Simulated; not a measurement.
**LaMg (CsCl type): the equilibrium volume**

Aim: the volume at which the pressure of LaMg (CsCl type) vanishes.

Method: DFT PBE, scalar-relativistic, plane waves, PAW.

1 further run of the same task is left out (it didn't finish).

## (1) The starting structure

The structure is cubic, space group Pm-3m (No. 221). Conventional cell: a = 3.978 Å, b = 3.978 Å, c = 3.978 Å, α = 90.00°, β = 90.00°, γ = 90.00°. La (site symmetry m-3m) has 8 Mg at 3.45 Å as nearest neighbours. Mg (site symmetry m-3m) is surrounded by 8 La at 3.45 Å.

Coordinates:

```
La Mg
1.0
     3.97817    0.00000    0.00000
     0.00000    3.97817    0.00000
     0.00000    0.00000    3.97817
La Mg
1 1
Cartesian
  0.0000 0.0000 0.0000
  1.9891 1.9891 1.9891
```

## (2) The first run

Input file input.yaml:

```yaml
crystal:
  lattice:
    - [3.9781716391, 0.0, 0.0]
    - [0.0, 3.9781716391, 0.0]
    - [0.0, 0.0, 3.9781716391]
  atoms:
    - { symbol: La, position: [0.0, 0.0, 0.0] }
    - { symbol: Mg, position: [0.5, 0.5, 0.5] }
basis:
  ecutwfc: 420
  ecutrho_ratio: 4
kpoints:
  mp_grid: { grid: [8, 8, 8] }
hamiltonian:
  xc: pbe
scf:
  occupations: { method: gaussian, width: 0.05 }
output:
  forces: true
  stress: true
  eigenvalues: true
```

Run with:

```console
$ dft run input.yaml --threads 8 --pin off --max-ram 15360MiB --backend cpu --events-out ev --progress --plain --runs-dir out
```

The log of the run:

```text
Warning: RAYON_NUM_THREADS=8 ignored (pool sized by the plan → 8); use --threads N
Engine: dft, aarch64-unknown-linux-gnu
Pseudopotentials: kind: paw
Pseudopotential: La, paw, valence charge 11, recommended cutoff 420 eV (normal), La.paw
Pseudopotential: Mg, paw, valence charge 10, recommended cutoff 420 eV (normal), Mg.paw
Functional definition: PBE
  parameter kappa = 0.804
  parameter beta = 0.06672455060314922
  exchange = pbe_x(kappa = kappa, mu = beta*pi^2/3)
  correlation = pbe_c(beta = beta)
Crystal: 2 atoms, lattice volume = 62.958 Å³
Basis set: ecut = 420 eV, 1237 PW (Γ), exchange–correlation on 54×54×54 points (8 copies of the dense FFT grid, shifted against one another)
Bands: 15, of which v1, the nominal top of the filled ones, is band 11 counted from 1 (10 counted from 0)
Symmetry: 48 space group operations
Space group: Pm-3m (ITA 221), of the structure as read, at distance tolerance 4.0e-5 Å
k-points: 35 of 512
Non-local potential: La, projectors of the file, l = 0: 3, l = 1: 2, l = 2: 2, l = 3: 3
Non-local potential: Mg, projectors of the file, l = 0: 3, l = 1: 2, l = 2: 1
PAW form: soft (Blöchl's): semilocal exchange-correlation on the pseudo side does not see the compensation charge
PAW one-centre angular grid: La, 590 points (default); XC on 64 Gauss nodes
PAW one-centre angular grid: Mg, 110 points (default); XC on 64 Gauss nodes
Initial density: superposition of atomic densities (neutral atoms: chi_scale 0, normalization atom), corrected by the library's trained network
Initial wavefunctions: pseudopotential atomic-orbital guess
Functional: x = pbe(κ = 0.804, μ = 0.2195149727645171), c = pbe(β = 0.06672455060314922)
SCF iter   1: F=—  HF=-8174.117382 eV  |F-HF|=—  |Δ(HF+E_count)|=         —  Δρ=1.28e-3  dr2=6.28e-4  ethr=1.77e-3  ⟨swp⟩=3.7  Hψ=2295  notcnv=0
preconditioner: auto → Kerker (q_TF=auto, 2.272 Å⁻¹)  [metal: Δε(μ)=0.049 eV  Ē_g=2.762 eV  σ=0.050 eV  W_gap=0.47  n_scr=18 (ndim 8)  ℏωp=10.5 eV  f_vac=0.000  D(μ)=3.29/eV (n_scr^D=26)]
SCF iter   2: F=—  HF=-8174.117773 eV  |F-HF|=—  |Δ(HF+E_count)|=   3.91e-4  Δρ=7.90e-4  dr2=3.28e-4  ethr=2.99e-6  ⟨swp⟩=2.6  Hψ=1127  notcnv=0
SCF iter   3: F=—  HF=-8174.117980 eV  |F-HF|=—  |Δ(HF+E_count)|=   2.07e-4  Δρ=1.32e-4  dr2=1.28e-5  ethr=1.56e-6  ⟨swp⟩=2.6  Hψ=707  notcnv=0  defer=1
SCF iter   4: F=—  HF=-8174.117939 eV  |F-HF|=—  |Δ(HF+E_count)|=   4.09e-5  Δρ=4.09e-5  dr2=1.64e-6  ethr=6.11e-8  ⟨swp⟩=2.0  Hψ=855  notcnv=0  defer=1
SCF iter   5: F=—  HF=-8174.117939 eV  |F-HF|=—  |Δ(HF+E_count)|=   1.60e-7  Δρ=1.16e-5  dr2=1.32e-7  ethr=7.79e-9  ⟨swp⟩=2.0  Hψ=867  notcnv=0  defer=1
SCF iter   6: F=-8174.117939 eV  HF=-8174.117939 eV  |F-HF|=6.42e-10  |Δ(HF+E_count)|=   7.44e-9  Δρ=4.19e-6  dr2=9.14e-9  ethr=4.76e-10  ⟨swp⟩=5.8  Hψ=2295  notcnv=0
SCF 1 converged in 6 iterations: F = -8174.117939 eV  dr2 = 9.14e-9
SCF converged after 6 iterations
Free energy (F): -8174.117939 eV
Harris-Foulkes:  -8174.117939 eV  (|F-HF|=6.42e-10)
Internal energy: -8174.113799 eV  (E = F + TS)
E sigma→0 (E₀):  -8174.115869 eV
Entropy (-TS):   -0.004140 eV (-2.070 meV/atom)
Fermi energy:    8.373382 eV
--- Per-component energies (eV) ---
  E_band       = -402.424365
  E_kinetic    = 266.055820
  E_local      = -2017.689372  (includes V_loc(G=0)·N_el)
  E_nonlocal   = 190.468432
  E_hartree    = 716.522338
  E_xc         = -167.052485
  E_vxc        = -183.262611  (∫ρ·V_xc dr)
  E_paw        = -5708.275164  (= ΣΔE_a)
  E_vpaw       = -91.039598  (= ΣTr[D̂ρ^β])
  E_aug_tail   = -0.000002  (compensation charges beyond the density's cutoff)
  E_ewald      = -1454.143367
  E_smearing   = -0.004140  (= −TS)
  E_closure    = -0.000000  (closes the sum)
  Σ components = -8174.117939   (vs F -8174.117939, Δ=0.00e0)
--- Forces (eV/Å), atoms counted from 1 ---
  atom   1  La     0.00000000     0.00000000     0.00000000
  atom   2  Mg     0.00000000    -0.00000000     0.00000000
  max |Σ_I F_I| component: 1.74e-29 eV/Å
--- Stress (GPa, compression-positive) ---
       -0.268997      -0.000000       0.000000
        0.000000      -0.268997       0.000000
        0.000000       0.000000      -0.268997
  P = ⅓ Tr σ = -0.2690 GPa (-2.690 kbar)
--- Band table (eV; the first three rows and the last of 35) ---
  k-point 0: bands = ["-67.1789", "-33.9342", "-33.9342", "-33.9342", "-24.5824", "-8.0579", "-8.0579", "-8.0579", "3.5794", "7.8172", "7.8172", "9.9087", "9.9087", "9.9087", "9.9776"]
  k-point 1: bands = ["-67.1789", "-33.9344", "-33.9342", "-33.9342", "-24.5776", "-8.1320", "-8.0514", "-8.0514", "3.7888", "7.9011", "7.9136", "9.8295", "9.9003", "9.9003", "9.9518"]
  k-point 2: bands = ["-67.1789", "-33.9348", "-33.9342", "-33.9342", "-24.5659", "-8.3048", "-8.0356", "-8.0356", "4.3636", "7.8750", "8.1307", "9.7222", "9.8543", "9.8543", "9.8698"]
  k-point 34: bands = ["-67.1788", "-33.9351", "-33.9351", "-33.9351", "-24.4865", "-8.3950", "-8.3950", "-8.3950", "6.8502", "6.8502", "6.8502", "8.5953", "9.9825", "9.9825", "9.9825"]
```

Wall time 0.87 s (8 threads of Arm Neoverse V2, shared host); peak memory 0.38 GiB.

Read off: volume 31.479 Å³/atom, pressure -0.27 GPa, no gap.

## (3) Next volume: 31.353 Å³/atom

Changes to input.yaml since step 2:

```diff
@@ -2,5 +2,5 @@
   lattice:
-    - [3.9781716391, 0.0, 0.0]
-    - [0.0, 3.9781716391, 0.0]
-    - [0.0, 0.0, 3.9781716391]
+    - [3.9728603222, 0.0, 0.0]
+    - [0.0, 3.9728603222, 0.0]
+    - [0.0, 0.0, 3.9728603222]
   atoms:
```

Run with:

```console
$ dft run input.yaml --threads 8 --pin off --max-ram 15360MiB --backend cpu --events-out ev --progress --plain --runs-dir out
```

The log of the run:

```text
Warning: RAYON_NUM_THREADS=8 ignored (pool sized by the plan → 8); use --threads N
[... 9 set-up lines as earlier in the session ...]
Crystal: 2 atoms, lattice volume = 62.706 Å³
Basis set: ecut = 420 eV, 1237 PW (Γ), exchange–correlation on 54×54×54 points (8 copies of the dense FFT grid, shifted against one another)
Bands: 15, of which v1, the nominal top of the filled ones, is band 11 counted from 1 (10 counted from 0)
[... 2 set-up lines as earlier in the session ...]
k-points: 35 of 512
[... 8 set-up lines as earlier in the session ...]
SCF iter   1: F=—  HF=-8174.117720 eV  |F-HF|=—  |Δ(HF+E_count)|=         —  Δρ=1.29e-3  dr2=6.40e-4  ethr=1.77e-3  ⟨swp⟩=3.8  Hψ=2298  notcnv=0
preconditioner: auto → Kerker (q_TF=auto, 2.274 Å⁻¹)  [metal: Δε(μ)=0.053 eV  Ē_g=2.772 eV  σ=0.050 eV  W_gap=0.49  n_scr=18 (ndim 8)  ℏωp=10.5 eV  f_vac=0.000  D(μ)=3.25/eV (n_scr^D=26)]
SCF iter   2: F=—  HF=-8174.118089 eV  |F-HF|=—  |Δ(HF+E_count)|=   3.69e-4  Δρ=7.95e-4  dr2=3.31e-4  ethr=3.05e-6  ⟨swp⟩=2.6  Hψ=1142  notcnv=0
SCF iter   3: F=—  HF=-8174.118295 eV  |F-HF|=—  |Δ(HF+E_count)|=   2.06e-4  Δρ=1.48e-4  dr2=1.59e-5  ethr=1.58e-6  ⟨swp⟩=2.9  Hψ=743  notcnv=0  defer=1
SCF iter   4: F=—  HF=-8174.118257 eV  |F-HF|=—  |Δ(HF+E_count)|=   3.81e-5  Δρ=4.33e-5  dr2=1.97e-6  ethr=7.55e-8  ⟨swp⟩=2.0  Hψ=855  notcnv=0  defer=1
SCF iter   5: F=—  HF=-8174.118257 eV  |F-HF|=—  |Δ(HF+E_count)|=   1.17e-7  Δρ=1.16e-5  dr2=1.26e-7  ethr=9.39e-9  ⟨swp⟩=2.0  Hψ=635  notcnv=0  defer=1
SCF iter   6: F=-8174.118257 eV  HF=-8174.118257 eV  |F-HF|=1.52e-9  |Δ(HF+E_count)|=   1.05e-8  Δρ=3.87e-6  dr2=7.04e-9  ethr=4.76e-10  ⟨swp⟩=5.8  Hψ=2399  notcnv=0
SCF 1 converged in 6 iterations: F = -8174.118257 eV  dr2 = 7.04e-9
SCF converged after 6 iterations
Free energy (F): -8174.118257 eV
Harris-Foulkes:  -8174.118257 eV  (|F-HF|=1.52e-9)
Internal energy: -8174.114168 eV  (E = F + TS)
E sigma→0 (E₀):  -8174.116212 eV
Entropy (-TS):   -0.004088 eV (-2.044 meV/atom)
Fermi energy:    8.415030 eV
--- Per-component energies (eV) ---
  E_band       = -401.446446
  E_kinetic    = 266.157956
  E_local      = -2014.845627  (includes V_loc(G=0)·N_el)
  E_nonlocal   = 190.469307
  E_hartree    = 715.560268
  E_xc         = -167.103877
  E_vxc        = -183.332092  (∫ρ·V_xc dr)
  E_paw        = -5708.264782  (= ΣΔE_a)
  E_vpaw       = -91.015161  (= ΣTr[D̂ρ^β])
  E_aug_tail   = -0.000002  (compensation charges beyond the density's cutoff)
  E_ewald      = -1456.087411
  E_smearing   = -0.004088  (= −TS)
  E_closure    = 0.000000  (closes the sum)
  Σ components = -8174.118257   (vs F -8174.118257, Δ=0.00e0)
--- Forces (eV/Å), atoms counted from 1 ---
  atom   1  La     0.00000000     0.00000000     0.00000000
  atom   2  Mg     0.00000000     0.00000000     0.00000000
  max |Σ_I F_I| component: 2.32e-29 eV/Å
--- Stress (GPa, compression-positive) ---
       -0.136066       0.000000       0.000000
        0.000000      -0.136066       0.000000
       -0.000000       0.000000      -0.136066
  P = ⅓ Tr σ = -0.1361 GPa (-1.361 kbar)
--- Band table (eV; the first three rows and the last of 35) ---
  k-point 0: bands = ["-67.1313", "-33.8866", "-33.8866", "-33.8866", "-24.5316", "-8.0060", "-8.0060", "-8.0060", "3.6143", "7.8530", "7.8530", "9.9598", "9.9598", "9.9598", "10.0291"]
  k-point 1: bands = ["-67.1313", "-33.8868", "-33.8866", "-33.8866", "-24.5267", "-8.0812", "-7.9994", "-7.9994", "3.8246", "7.9372", "7.9510", "9.8800", "9.9512", "9.9512", "10.0029"]
  k-point 2: bands = ["-67.1313", "-33.8872", "-33.8866", "-33.8866", "-24.5148", "-8.2564", "-7.9834", "-7.9834", "4.4016", "7.9167", "8.1679", "9.7715", "9.9038", "9.9038", "9.9199"]
  k-point 34: bands = ["-67.1312", "-33.8875", "-33.8875", "-33.8875", "-24.4341", "-8.3474", "-8.3474", "-8.3474", "6.8838", "6.8838", "6.8838", "8.6421", "10.0344", "10.0344", "10.0344"]
```

It took 0.4 s on 8 threads of Arm Neoverse V2, shared host; peak memory 0.38 GiB.

Result: volume 31.353 Å³/atom, pressure -0.14 GPa, metallic.

## (4) Volume 31.227 Å³/atom

Changes to input.yaml since step 3:

```diff
@@ -2,5 +2,5 @@
   lattice:
-    - [3.9728603222, 0.0, 0.0]
-    - [0.0, 3.9728603222, 0.0]
-    - [0.0, 0.0, 3.9728603222]
+    - [3.9675283491, 0.0, 0.0]
+    - [0.0, 3.9675283491, 0.0]
+    - [0.0, 0.0, 3.9675283491]
   atoms:
```

Run with:

```console
$ dft run input.yaml --threads 8 --pin off --max-ram 15360MiB --backend cpu --events-out ev --progress --plain --runs-dir out
```

The log of the run:

```text
Warning: RAYON_NUM_THREADS=8 ignored (pool sized by the plan → 8); use --threads N
[... 9 set-up lines as earlier in the session ...]
Crystal: 2 atoms, lattice volume = 62.454 Å³
Basis set: ecut = 420 eV, 1213 PW (Γ), exchange–correlation on 54×54×54 points (8 copies of the dense FFT grid, shifted against one another)
Bands: 15, of which v1, the nominal top of the filled ones, is band 11 counted from 1 (10 counted from 0)
[... 2 set-up lines as earlier in the session ...]
k-points: 35 of 512
[... 8 set-up lines as earlier in the session ...]
SCF iter   1: F=—  HF=-8174.117884 eV  |F-HF|=—  |Δ(HF+E_count)|=         —  Δρ=1.30e-3  dr2=6.51e-4  ethr=1.77e-3  ⟨swp⟩=3.8  Hψ=2297  notcnv=0
preconditioner: auto → Resta (q_TF=auto, 2.275 Å⁻¹)  ε∞=15.3  [insulator: Δε(μ)=0.056 eV  Ē_g=2.781 eV  σ=0.050 eV  W_gap=0.52  n_scr=18 (ndim 8)  ℏωp=10.5 eV  f_vac=0.000  D(μ)=3.20/eV (n_scr^D=26)  ε∞_Penn≈15.3]
SCF iter   2: F=—  HF=-8174.118196 eV  |F-HF|=—  |Δ(HF+E_count)|=   3.12e-4  Δρ=7.87e-4  dr2=3.19e-4  ethr=3.10e-6  ⟨swp⟩=2.7  Hψ=1159  notcnv=0
SCF iter   3: F=—  HF=-8174.118400 eV  |F-HF|=—  |Δ(HF+E_count)|=   2.04e-4  Δρ=1.34e-4  dr2=1.06e-5  ethr=1.52e-6  ⟨swp⟩=2.7  Hψ=714  notcnv=0  defer=1
SCF iter   4: F=—  HF=-8174.118365 eV  |F-HF|=—  |Δ(HF+E_count)|=   3.47e-5  Δρ=3.61e-5  dr2=9.16e-7  ethr=5.06e-8  ⟨swp⟩=2.0  Hψ=855  notcnv=0  defer=1
iter 5 did not close the SCF: its close was put off for the readings that it lacked (scf_convergence_deferred on its scf_iter line)
SCF iter   5: F=-8174.118365 eV  HF=-8174.118365 eV  |F-HF|=3.75e-8  |Δ(HF+E_count)|=   1.39e-7  Δρ=9.70e-6  dr2=5.34e-8  ethr=4.36e-9  ⟨swp⟩=2.2  Hψ=803  notcnv=0  defer=1
SCF iter   6: F=-8174.118365 eV  HF=-8174.118365 eV  |F-HF|=2.87e-9  |Δ(HF+E_count)|=   4.52e-8  Δρ=2.40e-6  dr2=1.53e-9  ethr=2.54e-10  ⟨swp⟩=3.4  Hψ=2161  notcnv=0
SCF 1 converged in 6 iterations: F = -8174.118365 eV  dr2 = 1.53e-9
SCF converged after 6 iterations
Free energy (F): -8174.118365 eV
Harris-Foulkes:  -8174.118365 eV  (|F-HF|=2.87e-9)
Internal energy: -8174.114329 eV  (E = F + TS)
E sigma→0 (E₀):  -8174.116347 eV
Entropy (-TS):   -0.004036 eV (-2.018 meV/atom)
Fermi energy:    8.457025 eV
--- Per-component energies (eV) ---
  E_band       = -400.460366
  E_kinetic    = 266.261265
  E_local      = -2011.984285  (includes V_loc(G=0)·N_el)
  E_nonlocal   = 190.470072
  E_hartree    = 714.592830
  E_xc         = -167.155738
  E_vxc        = -183.402207  (∫ρ·V_xc dr)
  E_paw        = -5708.254218  (= ΣΔE_a)
  E_vpaw       = -90.990749  (= ΣTr[D̂ρ^β])
  E_aug_tail   = -0.000003  (compensation charges beyond the density's cutoff)
  E_ewald      = -1458.044252
  E_smearing   = -0.004036  (= −TS)
  E_closure    = 0.000000  (closes the sum)
  Σ components = -8174.118365   (vs F -8174.118365, Δ=0.00e0)
--- Forces (eV/Å), atoms counted from 1 ---
  atom   1  La    -0.00000000     0.00000000     0.00000000
  atom   2  Mg     0.00000000    -0.00000000     0.00000000
  max |Σ_I F_I| component: 6.52e-29 eV/Å
--- Stress (GPa, compression-positive) ---
       -0.000661       0.000000       0.000000
        0.000000      -0.000661       0.000000
        0.000000       0.000000      -0.000661
  P = ⅓ Tr σ = -0.0007 GPa (-0.007 kbar)
--- Band table (eV; the first three rows and the last of 35) ---
  k-point 0: bands = ["-67.0832", "-33.8386", "-33.8386", "-33.8386", "-24.4804", "-7.9538", "-7.9538", "-7.9538", "3.6495", "7.8891", "7.8891", "10.0114", "10.0114", "10.0114", "10.0810"]
  k-point 1: bands = ["-67.0832", "-33.8388", "-33.8386", "-33.8386", "-24.4754", "-8.0300", "-7.9471", "-7.9471", "3.8608", "7.9736", "7.9887", "9.9309", "10.0024", "10.0024", "10.0544"]
  k-point 2: bands = ["-67.0832", "-33.8392", "-33.8385", "-33.8385", "-24.4633", "-8.2076", "-7.9308", "-7.9308", "4.4401", "7.9588", "8.2054", "9.8211", "9.9536", "9.9536", "9.9705"]
  k-point 34: bands = ["-67.0832", "-33.8395", "-33.8395", "-33.8395", "-24.3812", "-8.2994", "-8.2994", "-8.2994", "6.9177", "6.9177", "6.9177", "8.6893", "10.0868", "10.0868", "10.0868"]
```

Wall time 0.4 s (8 threads of Arm Neoverse V2, shared host); peak memory 0.38 GiB.

Read off: volume 31.227 Å³/atom, pressure 0.00 GPa, no gap.

## (5) The volume search in one table

```
step  level   mesh  relaxed  volume (Å³/atom)  pressure (GPa)
   2    PBE  8×8×8  nothing            31.479           -0.27
   3    PBE  8×8×8  nothing            31.353           -0.14
   4    PBE  8×8×8  nothing            31.227            0.00
```

How the cell compares, before and after:

| cell as typed | before | after | change |
| --- | --- | --- | --- |
| a (Å) | 3.978 | 3.968 | -0.3 % |
| b (Å) | 3.978 | 3.968 | -0.3 % |
| c (Å) | 3.978 | 3.968 | -0.3 % |
| volume (Å³/atom) | 31.479 | 31.227 | -0.8 % |
| shortest distance (Å) | 3.445 | 3.436 | -0.3 % |
| space group | Pm-3m | Pm-3m | same |

## (6) Summary of results

| quantity | value |
| --- | --- |
| volume | 31.227 Å³/atom |
| pressure | 0.00 GPa |
| conventional cell | a = 3.968 Å, b = 3.968 Å, c = 3.968 Å, α = 90.00°, β = 90.00°, γ = 90.00° |
| gap on the mesh | none (metal) |

Over the 3 runs shown the cell moved from 31.48 to 31.23 Å³/atom, a change of -0.8 %, where the pressure is zero within 0.01 GPa.
